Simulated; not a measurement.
Method: DFT PBE, scalar-relativistic, plane waves, PAW. All cells share a 420 eV cutoff and Γ-centred k meshes spaced at most about 0.3 Å⁻¹ (about 0.25 or finer for metals, 2π included). No spin polarisation.

These are static total energies at zero pressure.

Question: Order these relaxed structures of Ti₂SiTe₂ by energy, lowest first, with the energy over the lowest of them.
A.

```
Ti Si Te
1.0
     3.22136   -1.81549    0.00000
     3.22136    1.81549    0.00000
    -2.08662    0.00000   10.09178
Ti Si Te
2 1 2
Direct
  0.71605 0.71605 0.15355
  0.61668 0.61668 0.84669
  0.99734 0.99734 0.00000
  0.44026 0.44026 0.32696
  0.22836 0.22836 0.67281
```

B.

```
Ti Si Te
1.0
     3.65701    0.00000    0.00000
    -1.82851    3.16707    0.00000
     0.00000    0.00000   10.21864
Ti Si Te
2 1 2
Cartesian
  0.0000 2.1114 1.4524
  1.8285 1.0557 8.7663
  0.0000 0.0000 0.0000
  1.8285 1.0557 3.2461
  0.0000 2.1114 6.9725
```

Answer: B (0 meV/atom), A (45 meV/atom). Forms: B P-3m1; A Cm. Counting Si or Te atoms around Ti (for each partner element, those within 1.25 times its shortest distance or 1.15 times the sum of covalent radii, where it is the nearest in units of that sum or under 1.3): B has Ti 6; A has Ti 6. Origin: A, invented, then shaken at random and relaxed again; B, invented.

No dispersion correction is applied, so the spacing and binding between layers, chains or molecules are poorly described (P-3m1, Cm), and this can change margins and order among such cells. Spin–orbit coupling, which can matter for Te, is left out. Cells relaxed within their symmetry can be saddle points. Some candidate types were left out of the draw beforehand, so a known form may be missing.
